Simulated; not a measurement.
Level of theory: DFT PBE, scalar-relativistic, plane waves, PAW. All cells share a 420 eV cutoff and Γ-centred k meshes spaced about 0.3 Å⁻¹ or finer (0.25 for metals, 2π included). No spin polarisation.

Temperature and zero-point effects are left out.

Compare these two cells of GeSe5, each relaxed at this level.

A.

```
CELL_PARAMETERS angstrom
3.68584 0.00000 0.00000
-1.84292 3.19203 0.00000
0.00000 0.00000 13.32707
ATOMIC_POSITIONS crystal
Ge 0.00000 0.00000 0.00000
Se 0.66667 0.33333 0.88735
Se 0.33333 0.66667 0.11265
Se 0.33333 0.66667 0.61978
Se 0.00000 0.00000 0.50000
Se 0.66667 0.33333 0.38022
```

B.

```
CELL_PARAMETERS angstrom
5.34790 0.00000 0.00000
0.00000 4.75184 0.00000
-0.26835 0.00000 7.03726
ATOMIC_POSITIONS crystal
Ge 0.00000 0.97481 0.00000
Se 0.34668 0.28275 0.11709
Se 0.65332 0.28275 0.88291
Se 0.83390 0.71249 0.26468
Se 0.00000 0.03470 0.50000
Se 0.16611 0.71249 0.73532
```

Question: Which would you expect to be lower, and how large is the difference?

Answer: B is lower, by 52 meV/atom. A has space group P-3m1 (No. 164), 26.1 Å³/atom and no gap on its mesh; B has space group P2 (No. 3), 29.8 Å³/atom and a gap of 0.49 eV. Counting Se atoms around Ge (those within 1.25 times the shortest such distance or 1.15 times the sum of covalent radii, 1.27 where that leaves under three), A has Ge 6 and B has Ge 4. B holds Se–Se units of three or more atoms (shortest 2.37 Å); in A the shortest Se–Se distance is 2.66 Å, near bonding range too. Both come from trial cells of a structure search.

Weakly bound directions are ill-defined at this level, which has no dispersion term (P-3m1, P2), and this can change margins and order among such cells. Kohn–Sham gaps at this level usually fall short of measured ones. The zero gap of P-3m1 may come from the functional, which often closes small gaps, or the cell may be a true semimetal. With atoms moved at random, B came back. A had no clear such test and can be a saddle point.

Time and hardware: of two of the runs behind this (PBE cell relaxation; inputs of 6 atoms), the shorter took 90 s of wall time and the longer 1.7 min, on 1 to 4 threads of Intel Xeon Platinum 8259CL (Skylake/Cascade Lake). Launch command of the longer: `dft run input.yaml --threads 4 --pin off --max-ram 10240MiB --backend cpu --events-out ev --progress --plain --runs-dir out`. The hosts were shared with other jobs. The program was a development build.
